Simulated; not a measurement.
# PrSi$_{2}$Pt: computed properties

Level of theory: DFT PBE, scalar-relativistic, plane waves, PAW, and for the lanthanide a 4f-in-core norm-conserving potential.

Cutoff 660 eV; k points 12×12×10 on the computed 4-atom cell (Γ-centred); Gaussian smearing, width 0.10 eV; no spin polarisation.

The structure is relaxed at this level of theory with its symmetry kept, and needn't be the ground state of this composition.

```
Pr Si Pt
1.0
     4.61887    0.00000    0.00000
    -2.30944    4.00006    0.00000
     0.00000    0.00000    4.67753
Pr Si Pt
1 2 1
Direct
  0.66667 0.33333 0.00000
  0.00000 0.00000 0.00000
  0.00000 0.00000 0.50000
  0.33333 0.66667 0.50000
```

Task: Kohn–Sham band gap?

Result: none (metal).

Task: Density of states at the Fermi level?

Result: 2.6 states/eV per cell.

Spin-orbit coupling is left out, which matters for the bands of heavy elements.

Another cell of PrSi2Pt relaxed alike, in P6/mmm, lies 108 meV/atom lower, so this cell isn't the stable form at this level.

The cell was found from a structure generator's guess, not taken from experiment.

The lanthanide is trivalent by construction, without f bands, f moments or other valences.

Wall-clock times with 4 atoms in the input, where recorded: PBE single point, 3.9 min; PBE cell relaxation (2 runs), 3 to 6.2 min each. They ran on one thread of Arm Neoverse N1. Each time covers all that its run computed. The hosts were shared, so the times are rough. The program was a development build.
